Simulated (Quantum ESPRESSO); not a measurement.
**GaN (F-43m): modes at Γ and the response to a field**

Which modes does GaN (F-43m) have at the zone centre?

Program: Quantum ESPRESSO 7.5. Level of theory: DFT LDA, scalar-relativistic, plane waves, PseudoDojo norm-conserving pseudopotentials. Results are calculated unless marked as measured.

## Step 1: The structure

The structure is cubic, space group F-43m (No. 216). Conventional cell: a = 4.507 Å, b = 4.507 Å, c = 4.507 Å, α = 90.00°, β = 90.00°, γ = 90.00°. Nearest to Ga lie 4 N at 1.95 Å. Nearest to N lie 4 Ga at 1.95 Å. Farther neighbours and most contacts between anions are not listed.

As a file:

```cif
data_structure
_symmetry_space_group_name_H-M 'F-43m'
_symmetry_Int_Tables_number 216
_cell_length_a 4.5070
_cell_length_b 4.5070
_cell_length_c 4.5070
_cell_angle_alpha 90.000
_cell_angle_beta 90.000
_cell_angle_gamma 90.000
_cell_volume 91.55
loop_
_atom_site_label
_atom_site_type_symbol
_atom_site_symmetry_multiplicity
_atom_site_Wyckoff_symbol
_atom_site_fract_x
_atom_site_fract_y
_atom_site_fract_z
_atom_site_occupancy
Ga1 Ga 4 a 0.00000 0.00000 0.00000 1
N1 N 4 c 0.75000 0.25000 0.75000 1
```

## Step 2: A probe with smearing

Before anything dear is run, a loose run with smearing shows whether this is a metal and how far the cell is from rest.

Contents of probe.in:

```
&control
   calculation = 'scf'
   prefix = 'x'
   outdir = './tmp'
   pseudo_dir = './pseudo'
   tprnfor = .true.
   tstress = .true.
   verbosity = 'high'
/
&system
   ibrav = 2
   celldm(1) = 8.51699795
   nat = 2
   ntyp = 2
   ecutwfc = 92.0
   occupations = 'smearing'
   smearing = 'gaussian'
   degauss = 0.01
/
&electrons
   conv_thr = 1.0d-07
   mixing_beta = 0.7
   electron_maxstep = 100
/
ATOMIC_SPECIES
 Ga     69.7230  Ga.upf
 N      14.0070  N.upf
ATOMIC_POSITIONS crystal
 Ga     0.000000000   0.000000000   0.000000000
 N      0.750000000   0.750000000   0.750000000
K_POINTS automatic
 8 8 8 0 0 0
```

Run with:

```console
OMP_NUM_THREADS=1 mpirun -n 4 pw.x -nk 4 -in probe.in > probe.out
```

What it wrote:

```text
[banners, grids, parts of the stress and lines that vanish by symmetry left out]
Program PWSCF v.7.5
     bravais-lattice index     =            2
     lattice parameter (alat)  =       8.5170  a.u.
[...]
kinetic-energy cutoff     =      92.0000  Ry
     charge density cutoff     =     368.0000  Ry
     scf convergence threshold =      1.0E-07
[...]
Exchange-correlation= SLA  PW   NOGX NOGC
                           (   1   4   0   0   0   0   0)
[...]
24 Sym. Ops. (no inversion) found
[...]
(     0          1          0      )
                  (     0          0          1      )
[...]
(  0.0000000  1.0000000  0.0000000 )
                  (  0.0000000  0.0000000  1.0000000 )
[...]
(     1          0         -1      )
                  (     0          0         -1      )
[...]
(  0.0000000  1.0000000  0.0000000 )
[...]
(    -1          0          1      )
                  (    -1          0          0      )
[...]
(  0.0000000  0.0000000  1.0000000 )
                  (  0.0000000 -1.0000000  0.0000000 )
[...]
number of k points=    29  Gaussian smearing, width (Ry)=  0.0100
[...]
End of self-consistent calculation
[...]
the Fermi energy is    11.2209 ev
!    total energy              =    -173.54814849 Ry
[...]
convergence has been achieved in   7 iterations
[...]
atom    1 type  1   force =     0.00000000    0.00000000    0.00000000
     atom    2 type  2   force =     0.00000000    0.00000000    0.00000000
[...]
Total force =     0.000000     Total SCF correction =     0.000000
[...]
total   stress  (Ry/bohr**3)                   (kbar)     P=      -69.49
[...]
XML data file, charge density, pseudopotentials, collected wavefunctions

   JOB DONE.
```

It took 3.9 s on 4 MPI ranks of Intel Xeon Platinum 8375C at 2.90GHz (Ice Lake), shared host; 15 s of CPU time.

Read from the output:

```yaml
volume_per_atom: 11.44 Å³
pressure: -6.949 GPa
gap_on_the_k_mesh: 1.769 eV
```

A gap of 1.8 eV opens on this mesh, so the crystal is taken as an insulator; the start stands at -6.9 GPa.

## Step 3: Relaxation

The relaxation runs at a cutoff a fifth above that of the response, since stress converges more slowly with the basis than frequencies do. Forces and stress are brought to rest with tight thresholds.

Contents of relax.in:

```
&control
   calculation = 'vc-relax'
   prefix = 'x'
   outdir = './tmp'
   pseudo_dir = './pseudo'
   tprnfor = .true.
   tstress = .true.
   forc_conv_thr = 2.0d-05
   etot_conv_thr = 1.0d-07
   nstep = 40
/
&system
   ibrav = 2
   celldm(1) = 8.51699795
   nat = 2
   ntyp = 2
   ecutwfc = 110
   occupations = 'fixed'
   nbnd = 11
/
&electrons
   conv_thr = 1.0d-11
   mixing_beta = 0.7
   electron_maxstep = 100
/
&ions
/
&cell
   press_conv_thr = 0.2
/
ATOMIC_SPECIES
 Ga     69.7230  Ga.upf
 N      14.0070  N.upf
ATOMIC_POSITIONS crystal
 Ga     0.000000000   0.000000000   0.000000000
 N      0.750000000   0.750000000   0.750000000
K_POINTS automatic
 10 10 10 0 0 0
```

Run with:

```console
OMP_NUM_THREADS=1 mpirun -n 4 pw.x -nk 4 -in relax.in > relax.out
```

What it wrote:

```text
[banners, grids, parts of the stress and lines that vanish by symmetry left out]
[banner, memory and clock lines left out]
Program PWSCF v.7.5

[...]
kinetic-energy cutoff     =     110.0000  Ry
     charge density cutoff     =     440.0000  Ry
     scf convergence threshold =      1.0E-11
[...]
energy convergence thresh.=      1.0E-07
     force convergence thresh. =      2.0E-05
     press convergence thresh. =      2.0E-01
     Exchange-correlation= SLA  PW   NOGX NOGC
                           (   1   4   0   0   0   0   0)
[...]
24 Sym. Ops. (no inversion) found
[...]
number of k points=    47
[...]
End of self-consistent calculation
[...]
highest occupied, lowest unoccupied level (ev):    10.2215   11.9913
!    total energy              =    -173.54822490 Ry
[...]
convergence has been achieved in  14 iterations
[...]
atom    1 type  1   force =     0.00000000    0.00000000   -0.00000000
     atom    2 type  2   force =     0.00000000    0.00000000    0.00000000
     Total force =     0.000000     Total SCF correction =     0.000000
[...]
total   stress  (Ry/bohr**3)                   (kbar)     P=      -67.92
[...]
number of bfgs steps    =   0
[...]
CELL_PARAMETERS (alat=  8.51699795)
[...]
ATOMIC_POSITIONS (crystal)
Ga              -0.0000000000       -0.0000000000        0.0000000000
N                0.7500000000        0.7500000000        0.7500000000
[...]
New effective cutoffs (rho, wfc):  450.07  112.58
[...]
End of self-consistent calculation
[...]
highest occupied, lowest unoccupied level (ev):    10.7929   12.7936
!    total energy              =    -173.54953547 Ry
[...]
convergence has been achieved in   8 iterations
[...]
atom    1 type  1   force =     0.00000000    0.00000000    0.00000000
     atom    2 type  2   force =     0.00000000    0.00000000    0.00000000
     Total force =     0.000000     Total SCF correction =     0.000000
[...]
total   stress  (Ry/bohr**3)                   (kbar)     P=       -2.93
[...]
number of bfgs steps    =   1
[...]
CELL_PARAMETERS (alat=  8.51699795)
[...]
ATOMIC_POSITIONS (crystal)
Ga              -0.0000000000       -0.0000000000        0.0000000000
N                0.7500000000        0.7500000000        0.7500000000
[...]
New effective cutoffs (rho, wfc):  450.54  112.70
[...]
End of self-consistent calculation
[...]
highest occupied, lowest unoccupied level (ev):    10.8187   12.8296
!    total energy              =    -173.54953761 Ry
[...]
convergence has been achieved in   8 iterations
[...]
atom    1 type  1   force =     0.00000000    0.00000000    0.00000000
     atom    2 type  2   force =     0.00000000    0.00000000   -0.00000000
     Total force =     0.000000     Total SCF correction =     0.000000
[...]
total   stress  (Ry/bohr**3)                   (kbar)     P=        0.19
[...]
number of bfgs steps    =   2
[...]
small trust_radius: resetting bfgs history
[...]
CELL_PARAMETERS (alat=  8.51699795)
[...]
ATOMIC_POSITIONS (crystal)
Ga              -0.0000000000       -0.0000000000        0.0000000000
N                0.7500000000        0.7500000000        0.7500000000
[...]
New effective cutoffs (rho, wfc):  450.51  112.69
[...]
End of self-consistent calculation
[...]
highest occupied, lowest unoccupied level (ev):    10.8171   12.8274
!    total energy              =    -173.54953762 Ry
[...]
convergence has been achieved in   6 iterations
[...]
atom    1 type  1   force =    -0.00000000   -0.00000000   -0.00000000
     atom    2 type  2   force =     0.00000000    0.00000000    0.00000000
     Total force =     0.000000     Total SCF correction =     0.000000
[...]
total   stress  (Ry/bohr**3)                   (kbar)     P=       -0.01
[...]
bfgs converged in   4 scf cycles and   3 bfgs steps
[...]
End of BFGS Geometry Optimization
     Final enthalpy           =    -173.5495376207 Ry
     File ./tmp/x.bfgs deleted, as requested
[...]
CELL_PARAMETERS (alat=  8.51699795)
[...]
ATOMIC_POSITIONS (crystal)
Ga              -0.0000000000       -0.0000000000        0.0000000000
N                0.7500000000        0.7500000000        0.7500000000
[...]
Final scf calculation at the relaxed structure.
[...]
kinetic-energy cutoff     =     110.0000  Ry
     charge density cutoff     =     440.0000  Ry
     scf convergence threshold =      1.0E-13
[...]
press convergence thresh. =      2.0E-01
     Exchange-correlation= SLA  PW   NOGX NOGC
                           (   1   4   0   0   0   0   0)
[...]
24 Sym. Ops. (no inversion) found
[...]
number of k points=    47
[...]
End of self-consistent calculation
[...]
highest occupied, lowest unoccupied level (ev):    10.8171   12.8274
!    total energy              =    -173.54952714 Ry
[...]
convergence has been achieved in  16 iterations
[...]
atom    1 type  1   force =     0.00000000    0.00000000    0.00000000
     atom    2 type  2   force =    -0.00000000   -0.00000000   -0.00000000
     Total force =     0.000000     Total SCF correction =     0.000000
[...]
total   stress  (Ry/bohr**3)                   (kbar)     P=        0.04
[...]
XML data file, charge density, pseudopotentials, collected wavefunctions
```

The job ended after 32 s (4 MPI ranks).

The steps of the relaxation:

| step | energy less that of the first step (eV) | largest force (eV/Å) | pressure (GPa) | volume (Å³) |
| --- | --- | --- | --- | --- |
| 1 | 0.0000 | 0.0000 | -6.79 | 22.89 |
| 2 | -0.0178 | 0.0000 | -0.29 | 22.10 |
| 3 | -0.0179 | 0.0000 | 0.02 | 22.07 |
| 4 | -0.0179 | 0.0000 | 0.00 | 22.07 |
| 5 | -0.0177 | 0.0000 | 0.00 | 22.07 |

| conventional cell, symmetrised | before | after | change |
| --- | --- | --- | --- |
| a (Å) | 4.507 | 4.453 | -1.2 % |
| b (Å) | 4.507 | 4.453 | -1.2 % |
| c (Å) | 4.507 | 4.453 | -1.2 % |
| volume (Å³/atom) | 11.44 | 11.04 | -3.6 % |

The relaxed structure:

```cif
data_structure
_symmetry_space_group_name_H-M 'P 1'
_symmetry_Int_Tables_number 1
_cell_length_a 3.1486
_cell_length_b 3.1486
_cell_length_c 3.1486
_cell_angle_alpha 60.000
_cell_angle_beta 60.000
_cell_angle_gamma 60.000
_cell_volume 22.07
loop_
_atom_site_label
_atom_site_type_symbol
_atom_site_fract_x
_atom_site_fract_y
_atom_site_fract_z
_atom_site_occupancy
Ga1 Ga 0.00000 0.00000 0.00000 1
N2 N 0.75000 0.75000 0.75000 1
```

The last row of the table of steps is pw.x's closing run on a basis chosen anew for the final cell, so its energy can jump.

Read from the output:

```yaml
volume_per_atom: 11.04 Å³
pressure: 0.004 GPa
gap_on_the_k_mesh: 2.010 eV
```

The volume changes by -3.6 % from the cell with which this run began.

## Step 4: Self-consistent run for the response

The response is built on this ground state, so it is converged far tighter than an energy would need. With a gap, occupations are fixed, which also allows the response to an electric field.

Contents of scf.in:

```
&control
   calculation = 'scf'
   prefix = 'x'
   outdir = './tmp'
   pseudo_dir = './pseudo'
   tprnfor = .true.
   tstress = .true.
/
&system
   ibrav = 2
   celldm(1) = 8.41462021
   nat = 2
   ntyp = 2
   ecutwfc = 92.0
   occupations = 'fixed'
   nbnd = 11
/
&electrons
   conv_thr = 1.0d-12
   mixing_beta = 0.7
   electron_maxstep = 100
/
ATOMIC_SPECIES
 Ga     69.7230  Ga.upf
 N      14.0070  N.upf
ATOMIC_POSITIONS crystal
 Ga     0.000000000   0.000000000   0.000000000
 N      0.750000000   0.750000000   0.750000000
K_POINTS automatic
 12 12 12 0 0 0
```

Run with:

```console
OMP_NUM_THREADS=1 mpirun -n 4 pw.x -nk 4 -in scf.in > scf.out
```

What it wrote:

```text
[banners, grids, parts of the stress and lines that vanish by symmetry left out]
[banner, memory and clock lines left out]
Program PWSCF v.7.5

[...]
kinetic-energy cutoff     =      92.0000  Ry
     charge density cutoff     =     368.0000  Ry
     scf convergence threshold =      1.0E-12
[...]
Exchange-correlation= SLA  PW   NOGX NOGC
                           (   1   4   0   0   0   0   0)
[...]
24 Sym. Ops. (no inversion) found
[...]
number of k points=    72
[...]
End of self-consistent calculation
[...]
highest occupied, lowest unoccupied level (ev):    10.8171   12.8274
!    total energy              =    -173.54948303 Ry
[...]
convergence has been achieved in  19 iterations
[...]
atom    1 type  1   force =    -0.00000000   -0.00000000    0.00000000
     atom    2 type  2   force =     0.00000000    0.00000000   -0.00000000
     Total force =     0.000000     Total SCF correction =     0.000000
[...]
total   stress  (Ry/bohr**3)                   (kbar)     P=        0.31
[...]
XML data file, charge density, pseudopotentials, collected wavefunctions
```

Wall time 12 s (4 MPI ranks); 48 s of CPU time.

Numbers from this step:

```yaml
pressure: 0.031 GPa
```

The cell stands at 0.031 GPa, close enough for phonons.

(Continued in part 2 of 4.)

[Host names and launcher messages were left out of these logs when they were recorded.]

[Logs are printed without paths, hosts, clocks, repeated set-up lines and the standing remarks that a program may print on its own settings, such as how far it seeks lower states.]

[Hosts, paths, dates, database ids (printed as entryN), source tags and the programs' standing remarks are cut or masked in the printed files.]
